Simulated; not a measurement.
The elements of this relaxed trial crystal are hidden behind letters.

```
lattice vectors (Å)
   3.8066   -2.1440    0.0000
   3.8066    2.1440    0.0000
  -1.0078    0.0000    9.9983
fractional positions
X 0.4090 0.0031 0.3359
X 0.9969 0.5910 0.6641
Z 0.6864 0.3136 0.0000
Q 0.4541 0.0320 0.8213
Q 0.4856 0.5144 0.5000
Q 0.9680 0.5459 0.1787
```

Level of theory: DFT PBE, scalar-relativistic, plane waves, PAW. The final run on the 6-atom cell used 420 eV, a Γ-centred 8×8×4 mesh, 0.02 eV smearing and no spin polarisation.

* Space group: C2 (No. 5)
* Conventional cell: a = 7.613 Å, b = 4.288 Å, c = 10.049 Å, β = 95.8°
* Volume per atom: 27.20 Å³
* Density: 6.74 g/cm³
* Energy over the elements: −0.420 eV/atom
* Gap on the 8×8×4 mesh of the 6-atom cell: 0.66 eV

Energies are uncorrected and count from the elements' standard states at the same level.

Problem. X is a d-block element of period 5, Z is a d-block element of period 6 and Q is a p-block element of period 4. Which elements are they?

Solution. X = Cd, Z = Hg, Q = Se, so the formula is Cd2HgSe3. Density times volume gives a mean mass of 6.74 × 27.20/1.6605 = 110.4 u per atom, and this set has 110.4 u. Cd has 4 Se at 2.68–2.80 Å; around Hg lie 2 Se at 2.52 Å; around Se on a site of symmetry 1 lie 1 Hg at 2.52 Å and 2 Cd at 2.69–2.74 Å; 1 more site not described. Other sets within the hints have nearly the same mass, so mass alone doesn't settle it; this one was computed.

These runs have no spin–orbit coupling, which can matter for Hg. Kohn–Sham gaps at this level usually fall short of measured ones. The missing spin–orbit coupling can work the other way here. A later test with randomly moved atoms came back to the same energy, though modes that don't fit the test's cell weren't probed.

Wall-clock times with 6 atoms in the input, where recorded: PBE single point, 3.5 s; PBE cell relaxation, 23 s. They ran on 4 threads of Intel Xeon 6975P-C (Granite Rapids). Launch command: `dft run input.yaml --threads 4 --pin off --max-ram 8192MiB --backend cpu --events-out ev --progress --plain --runs-dir out`. The times give a sense of scale, and aren't a controlled comparison. The hosts were shared with other jobs. The program was a development build.
